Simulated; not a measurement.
**ZnCdS$_{2}$ (P-4m2) at 3 levels of theory**

One geometry, relaxed with PBE; plane waves with PAW potentials, scalar-relativistic. No spin polarisation. Gaps are the least over mesh and band path; pressure is positive in compression, and isn't given for hybrids.

```xyz
4
Lattice="3.9964 0.0000 0.0000 0.0000 3.9964 0.0000 0.0000 0.0000 5.7438" Properties=species:S:1:pos:R:3 pbc="T T T"
Zn    0.0000    0.0000    0.0000
Cd    1.9982    1.9982    2.8719
S     0.0000    1.9982    1.2917
S     1.9982    0.0000    4.4521
```

```csv
level,cutoff (eV),k mesh,gap (eV),pressure (GPa)
PBE,420,8×8×6,1.37,0.0
```

**Question.** What comes out on the same cell with HSE06, LDA?

**Answer.**
```csv
level,cutoff (eV),k mesh,gap (eV),pressure (GPa)
HSE06,420,6×6×4,2.46,-
LDA,420,8×8×6,1.10,-5.4
```

It was reached by relaxing an invented guess, and it needn't be the stable form of this composition.

Run times: 4 of the runs behind this (inputs of 4 atoms) took 34 s to 14 min of wall time each, on one thread of Intel Xeon Platinum 8488C (Sapphire Rapids). The hosts were shared, so the times are rough. The program was a development build.
